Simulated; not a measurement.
## Energy ranking of La2F3 structures

These are results of an electronic-structure code, DFT PBE, scalar-relativistic, plane waves, PAW, not measurements. All cells share a 420 eV cutoff and Γ-centred k meshes spaced at most about 0.3 Å⁻¹ (about 0.25 or finer for metals, 2π included). No spin polarisation.

Energies over the elements count from the elements' standard structures at the same level (F₂ as a molecule), with no fitted energy shifts.

All energies are static (0 K, no zero-point motion). The comparison covers the computed candidates alone. In P-3m1, P4/mmm, P321, I4/mmm, Pm-3m and others an odd number of electrons in the primitive cell allows no gap without spin; a larger cell or a magnetic state could open one. A magnetic state wasn't ruled out in cells without spin, among them P-3m1, P4/mmm, P321, I4/mmm, Pm-3m and others.

Invented guesses were relaxed alike, and ends that match in structure were merged. ΔE counts from the first row. Coordination counts F atoms around La (those within 1.25 times the shortest such distance or 1.15 times the sum of covalent radii, 1.27 where that leaves under three; a plus sign parts nearer from farther groups; the shortest distance is added where it exceeds 1.18 times the sum of covalent radii; a slash parts the counts of unlike sites). The ends were matched against large subsets of the Crystallography Open Database and the Materials Project, so a missing match doesn't prove that a structure is unreported.

```csv
#,reached from,type and space group,atoms,Å³/atom,coordination,ΔE (meV/atom),gap on mesh (eV),in databases
1,Y2O3 type (P-3m1),"La2O3 (A sesquioxide), P-3m1 (No. 164)",5,17.7,La 7,0,0.00,no match
2,random cell,P4/mmm (No. 123),5,22.8,La 1+4,69,0.00,no match
3,La2O3 type (P321),P321 (No. 150),5,28.0,La 3,89,0.00,no match
4,Hf2Pt3 type (I4/mmm),I4/mmm (No. 139),5,16.7,La 9,234,0.00,no match
5,Tl2F3 type (Pm-3m),Pm-3m (No. 221),5,22.9,La 6/12 from 3.4 Å,435,0.00,no match
6,random cell,P6/mmm (No. 191),5,30.1,La 2,780,0.00,no match
7,random cell,P6/mmm (No. 191),5,31.5,La 6/12+12 from 4.7 Å,794,0.00,no match
```

The lowest: Space group P-3m1 (No. 164), trigonal, a = 3.825 Å, c = 6.976 Å. La is surrounded by 7 F at 2.54–2.74 Å; around F on a site of symmetry 3m lie 3 La at 2.54 Å, 3 F at 2.66 Å and 1 La at 2.74 Å; F on a site of symmetry -3m is surrounded by 6 La at 2.66 Å. Its energy over the elements is −2.91 eV/atom. Whether it is stable depends on the other phases of the system, which aren't compared here. An observed structure of this formula, if there is one, may be missing.

```cif
data_structure
_symmetry_space_group_name_H-M 'P-3m1'
_symmetry_Int_Tables_number 164
_cell_length_a 3.8247
_cell_length_b 3.8247
_cell_length_c 6.9757
_cell_angle_alpha 90.000
_cell_angle_beta 90.000
_cell_angle_gamma 120.000
_cell_volume 88.37
loop_
_atom_site_label
_atom_site_type_symbol
_atom_site_symmetry_multiplicity
_atom_site_Wyckoff_symbol
_atom_site_fract_x
_atom_site_fract_y
_atom_site_fract_z
_atom_site_occupancy
La1 La 2 d 0.66667 0.33333 0.78676 1
F1 F 2 d 0.66667 0.33333 0.39395 1
F2 F 1 a 0.00000 0.00000 0.00000 1
```

The second: Space group P4/mmm (No. 123), tetragonal, a = 3.736 Å, c = 8.171 Å. La is surrounded by 1 F at 2.29 Å and 4 F at 2.59 Å; F on a site of symmetry mmm has 4 La at 2.59 Å and 4 F at 2.64 Å; around F on a site of symmetry 4/mmm lie 2 La at 2.29 Å. Counting F atoms around La, the first has La 7 and the second has La 1+4. Cells relaxed within their symmetry can be saddle points.

```yaml
crystal:
  lattice:
    - [3.73559, 0.00000, 0.00000]
    - [0.00000, 3.73559, 0.00000]
    - [0.00000, 0.00000, 8.17113]
  atoms:
    - { symbol: La, position: [0.00000, 0.00000, 0.71944] }
    - { symbol: La, position: [0.00000, 0.00000, 0.28056] }
    - { symbol: F, position: [0.50000, 0.00000, 0.50000] }
    - { symbol: F, position: [0.00000, 0.50000, 0.50000] }
    - { symbol: F, position: [0.00000, 0.00000, 0.00000] }
```

Some candidate types were left out of the draw beforehand, so a known form may be missing.
